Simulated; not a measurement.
Level of theory: DFT PBE, scalar-relativistic, plane waves, PAW. All cells share a 420 eV cutoff and Γ-centred k meshes spaced at most about 0.3 Å⁻¹ (about 0.25 or finer for metals, 2π included). Spin is collinear in cells that carry moments; the others ran without spin or lost their moments.

These are static total energies at zero pressure.

Two forms of Na2Pd2O3 were relaxed alike.

A. (parallel moments up to 0.3 μB)

```cif
data_structure
_symmetry_space_group_name_H-M 'I4/mmm'
_symmetry_Int_Tables_number 139
_cell_length_a 4.6613
_cell_length_b 4.6613
_cell_length_c 8.0732
_cell_angle_alpha 90.000
_cell_angle_beta 90.000
_cell_angle_gamma 90.000
_cell_volume 175.41
loop_
_atom_site_label
_atom_site_type_symbol
_atom_site_symmetry_multiplicity
_atom_site_Wyckoff_symbol
_atom_site_fract_x
_atom_site_fract_y
_atom_site_fract_z
_atom_site_occupancy
Na1 Na 4 e 0.50000 0.50000 0.27016 1
Pd1 Pd 4 c 0.00000 0.50000 0.00000 1
O1 O 2 b 0.50000 0.50000 0.00000 1
O2 O 4 d 0.50000 0.00000 0.25000 1
```

B. (no moments)

```cif
data_structure
_symmetry_space_group_name_H-M 'I4/mmm'
_symmetry_Int_Tables_number 139
_cell_length_a 4.4467
_cell_length_b 4.4467
_cell_length_c 9.5128
_cell_angle_alpha 90.000
_cell_angle_beta 90.000
_cell_angle_gamma 90.000
_cell_volume 188.09
loop_
_atom_site_label
_atom_site_type_symbol
_atom_site_symmetry_multiplicity
_atom_site_Wyckoff_symbol
_atom_site_fract_x
_atom_site_fract_y
_atom_site_fract_z
_atom_site_occupancy
Na1 Na 4 c 0.50000 0.00000 0.00000 1
Pd1 Pd 4 e 0.50000 0.50000 0.23139 1
O1 O 4 d 0.00000 0.50000 0.25000 1
O2 O 2 b 0.50000 0.50000 0.00000 1
```

**Question.** Which arrangement of the elements on these sites is preferred, and by what margin?

**Answer.** A is lower, by 108 meV/atom. The two share one framework of sites and differ in which element sits where. A has space group I4/mmm (No. 139), 12.5 Å³/atom and no gap on its mesh; B has space group I4/mmm (No. 139), 13.4 Å³/atom and no gap. Counting O atoms around Na and Pd (those within 1.25 times the shortest such distance or 1.15 times the sum of covalent radii; a plus sign parts nearer from farther groups), A has Na 5, Pd 2+2 and B has Na 4, Pd 5. Their magnetic states differ too, which can make part of the margin. The denser one is the lower, and pressure would at first widen the difference. In A, Na is surrounded by 1 O at 2.18 Å, 4 O at 2.34 Å, 4 Pd at 2.98 Å and 4 Pd at 3.19 Å; Pd has 2 O at 2.02 Å, 2 O at 2.33 Å, 4 Na at 2.98 Å and 4 Na at 3.19 Å; O on a site of symmetry 4/mmm is surrounded by 2 Na at 2.18 Å and 4 Pd at 2.33 Å; 1 more site not described. In B, around Na lie 2 O at 2.22 Å, 2 O at 2.38 Å, 4 Pd at 3.13 Å and 4 Na at 3.14 Å; Pd is surrounded by 5 O at 2.20–2.23 Å and 4 Na at 3.13 Å; around O on a site of symmetry -4m2 lie 4 Pd at 2.23 Å and 2 Na at 2.38 Å; 1 more site not described. Both come from invented guesses.

The magnetic state reached may not be the lowest.
